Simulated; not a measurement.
Ribbons are cut from the relaxed InAs monolayer (P3m1, bond 2.60 Å, gap on the mesh 0.80 eV); N counts dimer lines (armchair) or zigzag chains, and the edge energy is per length, the mean of both edges over the sheet. Caps count from half an H2 molecule.

These are results of an electronic-structure code, DFT PBE, scalar-relativistic, plane waves, PAW, not measurements.

Cutoff 420 eV, Gaussian smearing of 0.05 eV, energies at zero smearing, symmetry of each start kept, collinear spin where a moment is listed.

```tsv
start	atoms	k mesh	edge energy (eV/Å)	period (Å)	gap on the mesh (eV)	highest filled level or Fermi level under vacuum (eV)	size of the moment (μB per cell)
zigzag, N = 3 with H caps, edge spins started parallel*	8	1×1×13	0.037	4.232	1.55	4.95	0.00
zigzag, N = 3 with H caps*	8	1×1×13	0.037	4.232	1.55	4.94	-
```

A dash: not computed, or not clear enough to read.

* ends far from its start.

An odd mesh misses points on the zone edge, so a gap read on it can be too wide.

Edges run without spin may have a lower magnetic state.

Cost: of two of the runs behind this (PBE cell relaxation; inputs of 2 to 8 atoms), the shorter took 2.2 s of wall time and the longer 13 min, on 4 threads of AMD EPYC 9R45 (Zen 5) or Intel Xeon at 2.5 GHz (Skylake/Cascade Lake). The hosts were shared, so the times are rough. The program was a development build.
